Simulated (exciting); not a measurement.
# TiSe (Pm-3m) in exciting: a series of runs

Runs on TiSe. Level: PBEsol. Tasks: single point.

Program: exciting sodium. These are calculated values, not measurements. Logs are shortened: lines on timing, memory, paths and dates and some standing lists are left out, and cuts for length are marked.

### Step 1. The crystal as given

It takes space group Pm-3m (No. 221, cubic). The conventional cell has a = 3.403 Å, b = 3.403 Å, c = 3.403 Å, α = 90.00°, β = 90.00°, γ = 90.00°. Around Ti (site symmetry m-3m) lie 8 Se at 2.95 Å. Se (site symmetry m-3m) is surrounded by 8 Ti at 2.95 Å.

The cell comes from a database or a generator and needn't be the stable form of this composition.

### Step 2. Single point, PBEsol

Contents of input.xml:

```xml
<input>
  <title>TiSe</title>
  <structure speciespath="./" tshift="false">
    <crystal scale="1">
      <basevect>6.431495423230 0.000000000000 0.000000000000</basevect>
      <basevect>0.000000000000 6.431495423230 0.000000000000</basevect>
      <basevect>0.000000000000 0.000000000000 6.431495423230</basevect>
    </crystal>
    <species speciesfile="Ti.xml" rmt="2">
      <atom coord="0.000000000000 0.000000000000 0.000000000000"/>
    </species>
    <species speciesfile="Se.xml" rmt="2">
      <atom coord="0.500000000000 0.500000000000 0.500000000000"/>
    </species>
  </structure>
  <groundstate do="fromscratch" ngridk="5 5 5" rgkmax="8" gmaxvr="14" lmaxapw="10" lmaxmat="10" lmaxvr="8" xctype="GGA_PBE_SOL" stype="Gaussian" swidth="0.00183747" nempty="14" ValenceRelativity="iora*" epsengy="1e-05" epspot="1e-05" maxscl="60" tforce="true" outputlevel="high"/>
</input>
```

Potentials or basis: all-electron LAPW+lo, shipped species files, valence relativity iora*.

The run is started by

```sh
$ OMP_NUM_THREADS=1 exciting_smp
```

INFO.OUT:

```text
================================================================================
EXCITING SODIUM started
[... 10 lines left out ...]

 Lattice vectors (cartesian) :
      6.4314954232      0.0000000000      0.0000000000
      0.0000000000      6.4314954232      0.0000000000
      0.0000000000      0.0000000000      6.4314954232

 Reciprocal lattice vectors (cartesian) :
      0.9769400262      0.0000000000      0.0000000000
      0.0000000000      0.9769400262      0.0000000000
      0.0000000000      0.0000000000      0.9769400262

 Unit cell volume                           :     266.0332345131
 Brillouin zone volume                      :       0.9324031033

 Species :    1 (Ti)
     parameters loaded from                 :    Ti.xml
     name                                   :    titanium
     nuclear charge                         :     -22.00000000
     electronic charge                      :      22.00000000
     atomic mass                            :   87256.20311000
     muffin-tin radius                      :       2.00000000
     # of radial points in muffin-tin       :     350

     atomic positions (lattice) :
       1 :   0.00000000  0.00000000  0.00000000

 Species :    2 (Se)
     parameters loaded from                 :    Se.xml
     name                                   :    selenium
     nuclear charge                         :     -34.00000000
     electronic charge                      :      34.00000000
     atomic mass                            :  143935.27480000
     muffin-tin radius                      :       2.00000000
     # of radial points in muffin-tin       :     350

     atomic positions (lattice) :
       1 :   0.50000000  0.50000000  0.50000000

 Total number of atoms per unit cell        :       2

 Spin treatment                             :    spin-unpolarised

 Number of Bravais lattice symmetries       :      48
 Number of crystal symmetries               :      48

 k-point grid                               :       5    5    5
 Total number of k-points                   :      10
 k-point set is reduced with crystal symmetries

 R^MT_min * |G+k|_max (rgkmax)              :       8.00000000
 Species with R^MT_min                      :       1 (Ti)
 Maximum |G+k| for APW functions            :       4.00000000
 Maximum |G| for potential and density      :      14.00000000
 Polynomial order for pseudochg. density    :       9

 G-vector grid sizes                        :      30    30    30
 Total number of G-vectors                  :   12293

 Maximum angular momentum used for
     APW functions                          :      10
     computing H and O matrix elements      :      10
     potential and density                  :       8
     inner part of muffin-tin               :       2

 Total nuclear charge                       :     -56.00000000
 Total electronic charge                    :      56.00000000
 Total core charge                          :      28.00000000
 Total valence charge                       :      28.00000000

 Effective Wigner radius, r_s               :       1.04284498

 Number of empty states                     :      14
 Total number of valence states             :      29

 Maximum Hamiltonian size                   :     322
 Maximum number of plane-waves              :     295
 Total number of local-orbitals             :      27

 Exchange-correlation type                  :      22
     PBEsol, Phys. Rev. Lett. 100, 136406 (2008)
     Generalised gradient approximation (GGA)

 Smearing scheme                            :    Gaussian
 Smearing width                             :       0.00183747

[... 7 lines left out ...]
* Groundstate module started                                                   *
********************************************************************************
 Output level for this task is set to high

++++++++++++++++++++++++++++++++++++++++++++++++++++++++++++++++++++++++++++++++
[... 5 lines left out ...]
+ SCF iteration number :    1                                                  +
++++++++++++++++++++++++++++++++++++++++++++++++++++++++++++++++++++++++++++++++
 Total energy                               :     -3278.86306706
 _______________________________________________________________
 Fermi energy                               :         0.31736747
 Kinetic energy                             :      3348.21855893
 Coulomb energy                             :     -6499.64784819
 Exchange energy                            :      -124.42933439
 Correlation energy                         :        -3.00444341
 Sum of eigenvalues                         :     -1899.80083633
 Effective potential energy                 :     -5248.01939525
 Coulomb potential energy                   :     -5080.97153428
 xc potential energy                        :      -167.04786097
 Hartree energy                             :      1019.47851242
 Electron-nuclear energy                    :     -7119.92855913
 Nuclear-nuclear energy                     :      -399.19780149
 Madelung energy                            :     -3959.16208105
 Core-electron kinetic energy               :         0.00000000

 DOS at Fermi energy (states/Ha/cell)       :        77.63740188

 Electron charges :
     core                                   :        28.00000000
     core leakage                           :         0.00080948
     valence                                :        28.00000000
     interstitial                           :         5.48007847
     charge in muffin-tin spheres :
                  atom     1    Ti          :        19.30278344
                  atom     2    Se          :        31.21713809
     total charge in muffin-tins            :        50.51992153
     total charge                           :        56.00000000

++++++++++++++++++++++++++++++++++++++++++++++++++++++++++++++++++++++++++++++++
+ SCF iteration number :    2                                                  +
++++++++++++++++++++++++++++++++++++++++++++++++++++++++++++++++++++++++++++++++
 Total energy                               :     -3280.30595701
 _______________________________________________________________
 Fermi energy                               :         0.30488960
 Kinetic energy                             :      3347.61876452
 Coulomb energy                             :     -6500.40937298
 Exchange energy                            :      -124.51018637
 Correlation energy                         :        -3.00516218
 Sum of eigenvalues                         :     -1900.43550999
 Effective potential energy                 :     -5248.05427451
 Coulomb potential energy                   :     -5080.89828935
 xc potential energy                        :      -167.15598516
 Hartree energy                             :      1020.31328214
 Electron-nuclear energy                    :     -7121.52485363
 Nuclear-nuclear energy                     :      -399.19780149
 Madelung energy                            :     -3959.96022830
 Core-electron kinetic energy               :         0.00000000
[... 399 lines left out ...]
++++++++++++++++++++++++++++++++++++++++++++++++++++++++++++++++++++++++++++++++
+ SCF iteration number :   13                                                  +
++++++++++++++++++++++++++++++++++++++++++++++++++++++++++++++++++++++++++++++++
 Total energy                               :     -3281.50732563
 _______________________________________________________________
 Fermi energy                               :         0.30280875
 Kinetic energy                             :      3346.73141496
 Coulomb energy                             :     -6500.69480163
 Exchange energy                            :      -124.53903332
 Correlation energy                         :        -3.00490564
 Sum of eigenvalues                         :     -1900.99362574
 Effective potential energy                 :     -5247.72504071
 Coulomb potential energy                   :     -5080.53117016
 xc potential energy                        :      -167.19387054
 Hartree energy                             :      1020.96582998
 Electron-nuclear energy                    :     -7122.46283012
 Nuclear-nuclear energy                     :      -399.19780149
 Madelung energy                            :     -3960.42921655
 Core-electron kinetic energy               :         0.00000000

 DOS at Fermi energy (states/Ha/cell)       :        77.66384249

 Electron charges :
     core                                   :        28.00000000
     core leakage                           :         0.00079827
     valence                                :        28.00000000
     interstitial                           :         5.36881079
     charge in muffin-tin spheres :
                  atom     1    Ti          :        19.43771593
                  atom     2    Se          :        31.19347328
     total charge in muffin-tins            :        50.63118921
     total charge                           :        56.00000000

 RMS change in effective potential (target) :  0.131828E-07  ( 0.100000E-04)
 Absolute change in total energy   (target) :  0.274824E-06  ( 0.100000E-04)
 Charge distance                   (target) :  0.484720E-08  ( 0.100000E-04)
 Abs. change in max-nonIBS-force   (target) :   0.00000      ( 0.500000E-04)

++++++++++++++++++++++++++++++++++++++++++++++++++++++++++++++++++++++++++++++++
| Convergency criteria checked for the last 2 iterations                       +
| Convergence targets achieved. Performing final SCF iteration                 +
++++++++++++++++++++++++++++++++++++++++++++++++++++++++++++++++++++++++++++++++
 Total energy                               :     -3281.50732577
 _______________________________________________________________
 Fermi energy                               :         0.30280875
 Kinetic energy                             :      3346.73141488
 Coulomb energy                             :     -6500.69480167
 Exchange energy                            :      -124.53903335
 Correlation energy                         :        -3.00490564
 Sum of eigenvalues                         :     -1900.99362570
 Effective potential energy                 :     -5247.72504059
 Coulomb potential energy                   :     -5080.53117002
 xc potential energy                        :      -167.19387057
 Hartree energy                             :      1020.96583017
 Electron-nuclear energy                    :     -7122.46283035
 Nuclear-nuclear energy                     :      -399.19780149
 Madelung energy                            :     -3960.42921666
 Core-electron kinetic energy               :         0.00000000

 DOS at Fermi energy (states/Ha/cell)       :        77.66383378

 Electron charges :
     core                                   :        28.00000000
     core leakage                           :         0.00079827
     valence                                :        28.00000000
     interstitial                           :         5.36881075
     charge in muffin-tin spheres :
                  atom     1    Ti          :        19.43771599
                  atom     2    Se          :        31.19347326
     total charge in muffin-tins            :        50.63118925
     total charge                           :        56.00000000

++++++++++++++++++++++++++++++++++++++++++++++++++++++++++++++++++++++++++++++++
+ Self-consistent loop stopped                                                 +
++++++++++++++++++++++++++++++++++++++++++++++++++++++++++++++++++++++++++++++++
 STATE.OUT is written

--------------------------------------------------------------------------------
- Writing atomic positions and forces                                          -
--------------------------------------------------------------------------------

 Atomic positions (lattice) :
 atom     1  Ti  :     0.00000000    0.00000000    0.00000000
 atom     2  Se  :     0.50000000    0.50000000    0.50000000

 Total atomic forces including IBS (cartesian) :
 atom     1  Ti  :     0.00000000    0.00000000    0.00000000
 atom     2  Se  :    -0.00000000   -0.00000000    0.00000000

 Atomic force components including IBS (cartesian) :
 atom     1  Ti  :    -0.00000000    0.00000000    0.00000000   HF force
                 :    -0.00000000   -0.00000000    0.00000000   core correction
                 :    -0.00000000    0.00000000    0.00000000   IBS correction
 atom     2  Se  :     0.00000000    0.00000000    0.00000000   HF force
                 :     0.00000000    0.00000000    0.00000000   core correction
                 :     0.00000000   -0.00000000    0.00000000   IBS correction

********************************************************************************
* Groundstate module stopped                                                   *
********************************************************************************

================================================================================
| EXCITING SODIUM stopped                                                      =
================================================================================
```

Run time: 26 s. Hardware: 1 thread of Intel Xeon Platinum 8375C at 2.90GHz (Ice Lake), shared host; peak memory 0.14 GiB.

What came out:

```
Free energy                                       : -89294.3669 eV
Band gap on the k mesh                            : none (metal or under the smearing width)
All electrons inside the program's atomic spheres : Ti 19.44; Se 31.19 (radii Ti 2.0, Se 2.0 bohr)
```

Caveat: the k mesh is coarse (spacing up to 0.37 Å⁻¹), so the values aren't converged; rgkmax is low for these elements, so energy differences scatter by about 1 meV per atom; the log's total energy holds no entropy term; the free energy is that total less TS from the occupations.

### Step 3. Single point, PBEsol

input.xml, as its differences from that of step 2:

```diff
@@ -15,3 +15,3 @@
   </structure>
-  <groundstate do="fromscratch" ngridk="5 5 5" rgkmax="8" gmaxvr="14" lmaxapw="10" lmaxmat="10" lmaxvr="8" xctype="GGA_PBE_SOL" stype="Gaussian" swidth="0.00183747" nempty="14" ValenceRelativity="iora*" epsengy="1e-05" epspot="1e-05" maxscl="60" tforce="true" outputlevel="high"/>
+  <groundstate do="fromscratch" ngridk="5 5 5" rgkmax="8" gmaxvr="14" lmaxapw="10" lmaxmat="10" lmaxvr="8" xctype="GGA_PBE_SOL" stype="Gaussian" swidth="0.00036749" nempty="14" ValenceRelativity="iora*" epsengy="1e-05" epspot="1e-05" maxscl="60" tforce="true" outputlevel="low"/>
 </input>
```

Potentials or basis: all-electron LAPW+lo, shipped species files, valence relativity iora*.

The run is started by

```sh
$ OMP_NUM_THREADS=1 exciting_smp
```

It took 90 s on 1 thread of Intel Xeon at 2.50GHz (Skylake/Cascade Lake), shared host; peak memory 0.14 GiB.

The run converged. Its results:

| Property | Result |
| --- | --- |
| Free energy | -89294.3640 eV |
| Band gap on the k mesh | none (metal or under the smearing width) |

Levels at points of the mesh, in eV from the Fermi level:
```tsv
k point	band 12	band 13	band 14	band 15	band 16	band 17
(0.00, 0.00, 0.00)	-1.63	-1.63	-1.27	-1.27	1.06	1.06
```

Caveat: the k mesh is coarse (spacing up to 0.37 Å⁻¹), so the values aren't converged; rgkmax is low for these elements, so energy differences scatter by about 1 meV per atom.

### Step 4. Single point, PBEsol

input.xml, as its differences from that of step 3:

```diff
@@ -15,3 +15,3 @@
   </structure>
-  <groundstate do="fromscratch" ngridk="5 5 5" rgkmax="8" gmaxvr="14" lmaxapw="10" lmaxmat="10" lmaxvr="8" xctype="GGA_PBE_SOL" stype="Gaussian" swidth="0.00036749" nempty="14" ValenceRelativity="iora*" epsengy="1e-05" epspot="1e-05" maxscl="60" tforce="true" outputlevel="low"/>
+  <groundstate do="fromscratch" ngridk="5 5 5" rgkmax="8" gmaxvr="14" lmaxapw="10" lmaxmat="10" lmaxvr="8" xctype="GGA_PBE_SOL" stype="Gaussian" swidth="0.00099223" nempty="14" ValenceRelativity="iora*" epsengy="1e-05" epspot="1e-05" maxscl="60" tforce="true" outputlevel="normal"/>
 </input>
```

The run is started by

```sh
$ OMP_NUM_THREADS=1 exciting_smp
```

It took 35 s on 1 thread of Arm Neoverse V1, shared host; peak memory 0.13 GiB.

Results (log left out):

- Free energy: -89294.3652 eV
- Band gap on the k mesh: none (metal or under the smearing width)
- All electrons inside the program's atomic spheres: Ti 19.44; Se 31.19 (radii Ti 2.0, Se 2.0 bohr)

Levels at points of the mesh, in eV from the Fermi level:
```csv
k point,band 10,band 11,band 12,band 13,band 14,band 15,band 16,band 17,band 18,band 19
"(0.00, 0.00, 0.00)",-14.76,-1.64,-1.64,-1.64,-1.27,-1.27,1.06,1.06,1.06,1.33
```

Caveat: the k mesh is coarse (spacing up to 0.37 Å⁻¹), so the values aren't converged; rgkmax is low for these elements, so energy differences scatter by about 1 meV per atom; the log's total energy holds no entropy term; the free energy is that total less TS from the occupations.

### Step 5. The runs side by side

| k mesh | smearing | outputlevel | gap on the mesh (eV) |
| --- | --- | --- | --- |
| 5 × 5 × 5, shifted | gaussian 0.05 eV | high | none |
| 5 × 5 × 5, shifted | gaussian 0.01 eV | low | none |
| 5 × 5 × 5 | gaussian 0.027 eV | normal | none |

Alike in all rows: task single point; level PBEsol; potentials or basis all-electron LAPW+lo, shipped species files, valence relativity iora*; no spin polarisation; cell as given; rgkmax 8; the mesh is coarse, so values aren't converged.

Caveats: all runs use coarse meshes; rgkmax is low for these elements, so energy differences scatter by about 1 meV per atom; the free energy is that total less TS from the occupations (some runs).

Compare energies only between runs with the same functional and basis.
